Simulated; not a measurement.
**AlB2-type ThGe₂**

Method: PBE, scalar-relativistic; no spin polarisation; PAW, 420 eV, 10×10×8 k-mesh, Gaussian smearing of 0.05 eV. The datasets are the program's generated set soft_2.

```cif
data_structure
_symmetry_space_group_name_H-M 'P 1'
_symmetry_Int_Tables_number 1
_cell_length_a 4.4515
_cell_length_b 4.4515
_cell_length_c 4.0253
_cell_angle_alpha 90.000
_cell_angle_beta 90.000
_cell_angle_gamma 120.000
_cell_volume 69.08
loop_
_atom_site_label
_atom_site_type_symbol
_atom_site_fract_x
_atom_site_fract_y
_atom_site_fract_z
_atom_site_occupancy
Th1 Th 0.00000 0.00000 0.00000 1
Ge1 Ge 0.33333 0.66667 0.50000 1
Ge2 Ge 0.66667 0.33333 0.50000 1
```

The start was a prototype's sites filled with these elements, not a measured cell.

The cell above was scaled in volume, and shape and atoms were relaxed at each volume within its symmetry. Energies are counted from the cell above.

The cell is relaxed to zero pressure at this level.

```csv
V (Å³/atom),ΔE (meV/atom),P (GPa)
21.76,20.7,5.4
22.11,10.8,3.8
22.57,?,?
23.03,0.0,0.1
23.49,2.1,-1.5
23.95,8.6,-3.0
24.64,25.7,-4.9
25.33,50.4,-6.5
```

Fill in the withheld row.

ΔE (meV/atom): 2.7, P (GPa): 1.9.

What do the points give for the equilibrium volume, the bulk modulus and its pressure derivative (third-order Birch–Murnaghan)?

V0 = 23.05 Å³/atom, B0 = 84 GPa, B0′ = 4.1.

B0·V0 = 83.9 GPa × 23.05 Å³ = 12.06 eV/atom sets the scale: near the minimum ΔE ≈ ½ B0 V0 x², with x = V/V0 − 1, and a pressure of 0.8 GPa squeezes the volume by about 1 %. At the ends of the curve: x = −5.6 % predicts 18.8 meV/atom and the run gives 20.7; x = +9.9 % predicts 59.1 meV/atom and the run gives 50.4. Compression costs more and expansion less than the parabola says, since the crystal stiffens as it shrinks; B0′ measures that.

Spin–orbit coupling, which matters for such heavy elements, is left out. The run is a metal.

Wall time of the runs with 3 atoms in the input, where recorded: PBE fixed-volume relaxation (7 runs), 14 to 21 s each; PBE single point, 39 s. They ran on 2 threads of Intel Xeon Platinum 8259CL (Skylake/Cascade Lake). Launch command: `dft run input.yaml --threads 2 --pin off --max-ram 3072MiB --backend cpu --events-out ev --progress --plain --runs-dir out`. The times give a sense of scale, and aren't a controlled comparison. The hosts were shared, and the program was a development build.
